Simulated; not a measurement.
Runs of the program on CrN. It takes space group Pm-3m (No. 221, cubic). Conventional cell: a = 2.606 Å, b = 2.606 Å, c = 2.606 Å, α = 90.00°, β = 90.00°, γ = 90.00°. Around Cr (site symmetry m-3m) lie 8 N at 2.26 Å. Around N (site symmetry m-3m) lie 8 Cr at 2.26 Å. The cell comes from a database or a generator and needn't be the stable form of this composition.

```csv
task,level,spin,U,k mesh,smearing,points for each segment of the path,gap on the mesh (eV),pressure (GPa),moment (μB)
band structure,PBE+U,"collinear, ferromagnetic start",Cr d U = 3 eV,10 × 10 × 10,fermi-dirac 0.05 eV,14,none,(b),3.00
band structure,PBE+U,"collinear, ferromagnetic start",Cr d U = 2 eV,10 × 10 × 10,fermi-dirac 0.05 eV,14,none,15.8,(a)
single point,PBEsol+U,"collinear, random start",Cr d U = 4 eV,7 × 7 × 7,gaussian 0.05 eV,-,none,15.0,3.00
band structure,PBE+U,"collinear, ferromagnetic start",Cr d U = 4 eV,10 × 10 × 10,fermi-dirac 0.05 eV,14,none,24.4,3.00
band structure,PBE+U,"collinear, ferromagnetic start",Cr d U = 5 eV,10 × 10 × 10,fermi-dirac 0.05 eV,14,none,28.8,3.00
```

Alike in all rows: potentials or basis built-in PAW; cell as given; cutoff (eV) 420.

**Question.** Fill in the values left out.

**Answer.** (a) 2.98; (b) 20.3.

Caveats: the magnetic or orbital state may not be the lowest; a cell with one magnetic atom can't hold antiferromagnetic order, which such compounds often take; the PAW data sets come from PBE, with cores solved anew for the run's functional, which leaves a small shift of forces and pressure (some runs); the pressure on the cell as given is tens of GPa (some runs).

A k mesh can miss the band edges.

A gap of «none» marks a metal or a gap under the smearing width.

Not every run made on this cell is shown here.

Wall time of the runs with 2 atoms in the input: PBEsol+U single point, 5.8 s on 2 threads of Arm Neoverse V1; PBE+U band structure (4 runs), 5.1 to 22 s each on 2 threads of Arm Neoverse N1. Launch command: `dft run input.yaml --threads 2 --pin off --max-ram 5632MiB --backend cpu --events-out ev --progress --plain --runs-dir out`. The times give a sense of scale, and aren't a controlled comparison. The hosts were shared, so the times are rough. The program was a development build.
